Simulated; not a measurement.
All numbers below come from DFT PBE, scalar-relativistic, plane waves, PAW. Cutoff 420 eV, Γ-centred meshes of about 0.25 Å⁻¹ or finer for metals and 0.3 Å⁻¹ for insulators (2π included), Gaussian smearing. No spin polarisation.

Relaxed forms of Na3LaO3:

Cell 1.

```
Na La O
1.0
     4.89718    0.00000    0.00000
     0.00000    4.89718    0.00000
     0.00000    0.00000    4.89718
Na La O
3 1 3
Direct
  0.00000 0.50000 0.00000
  0.00000 0.00000 0.50000
  0.50000 0.00000 0.00000
  0.50000 0.50000 0.50000
  0.50000 0.00000 0.50000
  0.50000 0.50000 0.00000
  0.00000 0.50000 0.50000
```

Cell 2.

```
Na La O
1.0
     4.17562    0.00000    0.00000
    -0.62993    5.60203    0.00000
    -1.73073   -2.55960    5.61916
Na La O
3 1 3
Direct
  0.89457 0.47616 0.16694
  0.19291 0.24180 0.82994
  0.66863 0.01999 0.22978
  0.57570 0.64356 0.60616
  0.02523 0.42246 0.54745
  0.45227 0.64368 0.24367
  0.68488 0.05815 0.87605
```

Task: Order them by Kohn–Sham gap, widest first, and say which is lowest in energy.

Result: Gaps on the mesh: 2.15 eV for cell 2, 1.02 eV for cell 1. Lowest in energy is cell 1; cell 2 lies 88 meV/atom higher. The widest gap doesn't belong to the lowest form. Counting O atoms around La and Na (those within 1.25 times the shortest such distance or 1.15 times the sum of covalent radii; a plus sign parts nearer from farther groups; a slash parts the counts of unlike sites): cell 1 (Pm-3m, 16.8 Å³/atom) has Na 4, La 6; cell 2 (P1, 18.8 Å³/atom) has Na 3/3+1/4, La 4.

Gaps are read on each cell's k mesh and can be smaller between its points; Kohn–Sham gaps at this level usually fall short of measured ones. With atoms moved at random, cell 1 and cell 2 came back. Some structure types and database cells were kept out of the candidates from the start, so a known form may be missing.

Wall-clock times, where recorded: PBE cell relaxation (2 runs, 7 atoms), 34 s to 8.2 min each on one thread; PBE phonon run, 5.8 min on 3 threads. They ran on Intel Xeon at 2.7 GHz. Launch command of the longest: `dft run input.yaml --threads 1 --pin off --max-ram 2560MiB --backend cpu --events-out ev --progress --plain --runs-dir out`. The times give a sense of scale, and aren't a controlled comparison. The hosts were shared, so the times are rough. The program was a development build.
